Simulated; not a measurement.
# An O vacancy next to an O vacancy in bixbyite In2O3, 78 atoms, charge +1 (first site at 0.610, 0.345, 0.382 in fractions of the cell)

All numbers come from an electronic-structure code (PAW, plane waves, no spin–orbit coupling) at the single k point (¼, ¼, ¼) without its symmetry partners. The atoms were relaxed with PBEsol in a fixed cell; other functionals are single points on those atoms unless said otherwise. The valence top and gap of the host come from its small cell on a dense mesh, with the band extrema sought between the mesh points, lined up by the mean potential, PBEsol gap 1.04 eV, r²SCAN gap 1.65 eV. The charge correction uses an assumed dielectric constant of 9.

Cell: a = 10.161 Å, b = 10.161 Å, c = 10.161 Å, α = 90.00°, β = 90.00°, γ = 90.00°.

Nearest atoms after relaxation, from the placed atom (for vacancies from the middle of the vacant sites): In at 1.56 Å, In at 1.61 Å, O at 2.72 Å, O at 2.78 Å, O at 2.82 Å, O at 2.94 Å, O at 3.15 Å, In at 3.16 Å.

Chemical potentials μ are those of reference phases of the elements at zero temperature by the same functional (the usual solids, diamond for C, grey Sn, and the molecules H2, N2, O2, F2, Cl2, Br2 and S8).

| functional | E(defect) − E(host) − Σ nμ + q·E_VBM (eV) | monopole (eV) | alignment (eV) | formation energy at E_F = VBM (eV) | moment (μB) | wall time, shared host |
| --- | --- | --- | --- | --- | --- | --- |
| PBEsol | 5.36 | 0.22 | -0.15 | 5.43 | 0.8 | 16 s on NVIDIA GB300 (relaxation) |

(1) Estimate the formation energy and moment that r²SCAN gives on these atoms.

(2) How does the monopole term follow by hand for this cubic cell?

r²SCAN one-electron levels near the gap (the ten most localised at most), from the host's valence top, not corrected for the charge's images:

| level (eV) | spin | filling | atoms sharing it | element of the atom with most weight |
| --- | --- | --- | --- | --- |
| -0.13 | up | 1.00 | 32.7 | spread |
| -0.12 | down | 1.00 | 34.0 | spread |
| -0.10 | up | 1.00 | 30.1 | spread |
| -0.09 | down | 1.00 | 30.5 | spread |
| -0.06 | up | 1.00 | 33.3 | spread |
| -0.05 | down | 1.00 | 33.6 | spread |
| -0.01 | up | 1.00 | 30.8 | spread |
| 0.00 | down | 1.00 | 31.9 | spread |
| 0.73 | up | 1.00 | 11.7 | In |
| 0.84 | down | 1.00 | 11.3 | In |

The charge may sit partly in a band of the host, at the cell's one k point and not at the band edge; then the formation energy is too high and the charge correction doesn't apply as it stands.

All elements are taken at their own reference at once; growth conditions shift these energies, within the limits that competing phases set.

One k point and a cell of this size can leave errors of several tenths of an eV in such numbers.

Results:

(1) 6.12 eV at E_F = VBM (6.06 eV before the monopole term 0.22 eV and the alignment -0.16 eV), moment 1.0 μB.

(2) q²·α·e²/(4πε₀)/(2εL) with the Madelung constant α = 2.837 and e²/4πε₀ = 14.40 eV·Å: 1 × 2.837 × 14.40 / (2 × 9 × 10.161) = 0.22 eV.
